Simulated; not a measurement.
# Competing defect configurations in cubic perovskite KMgF3, charge +2

Calculated with an electronic-structure code (density functional theory, PAW, plane waves); no spin–orbit coupling unless a column names it. Supercell K8Mg9F24, charge +2, a = 7.983 Å, b = 7.983 Å, c = 7.983 Å, α = 90.00°, β = 90.00°, γ = 90.00°, the single k point (¼, ¼, ¼) without its symmetry partners. All starts hold the same atoms, so total energies compare directly. Each was relaxed with PBEsol in a fixed cell; other functionals are single points on PBEsol atoms.

Starts (places in fractions of the cell):
- start 1: Mg started midway between two neighbours at (0.375, 0.375, 0.500)
- start 2: an added Mg started as a split pair with a Mg atom at (0.250, 0.250, 0.250)
- start 3: Mg started at a second open point at (0.250, 0.500, 0.500)
- start 4: Mg started on a F site and F started in the widest void, 3.46 Å apart on the ideal sites at (0.250, 0.250, 0.500; 0.500, 0.500, 0.250)
- start 5: Mg started in the widest void at (0.500, 0.750, 0.500)

Question: Which start is likely to end lowest, and by about how much?

Answer: PBEsol: start 3, start 4, start 5 (one structure), by 0.01 eV over the next; HSE06: start 3, start 4, start 5 (one structure), by 0.10 eV over the next.

```tsv
start	PBEsol energy above the lowest (eV)	HSE06 energy above the lowest (eV)	moment (μB; PBEsol, HSE06)	nearest atoms at the end (Å)
start 1	0.15	0.24	0 (no spin)	F 1.82, F 1.97, F 1.97, F 1.97
start 2	0.01	0.10	0 (no spin)	F 1.91, F 1.91, F 1.93, F 2.06
start 3	0.00	0.00	0 (no spin)	F 1.87, F 1.87, F 1.87, F 1.87
start 4	0.00	0.00	0 (no spin)	F 1.87, F 1.87, F 1.87, F 1.87
start 5	0.00	0.00	0 (no spin)	F 1.87, F 1.87, F 1.87, F 1.87
```

The functionals agree on the lowest. By HSE06 the Boltzmann weight of the second against the lowest is about 0.3 at 1000 K, before site counts and vibrations. In start 2, start 4 an atom moved over 1.2 Å, so the end is another structure than the start's name says.

Nearest atoms count from the first placed atom, else from the first vacant site. Each end is a point of small forces, not tested as a minimum, and a lower structure may exist that no start reached. The ideal cubic host may itself distort, and open points of one kind can be equal by symmetry.

Wall-clock times with 41 atoms in the input: HSE06 single point (5 runs), 31 s to 2.4 min each; PBEsol relaxation (5 runs), 9.3 to 47 s each. They ran on 8 threads of various AMD EPYC, Arm Neoverse and Intel Xeon processors. Launch command: `dft run in.yaml --threads 8 --pin off --max-ram 13300MiB --runs-dir r --events-out ev --progress --plain`. The times give a sense of scale, and aren't a controlled comparison. The machines were shared with other jobs. The program was a development build.
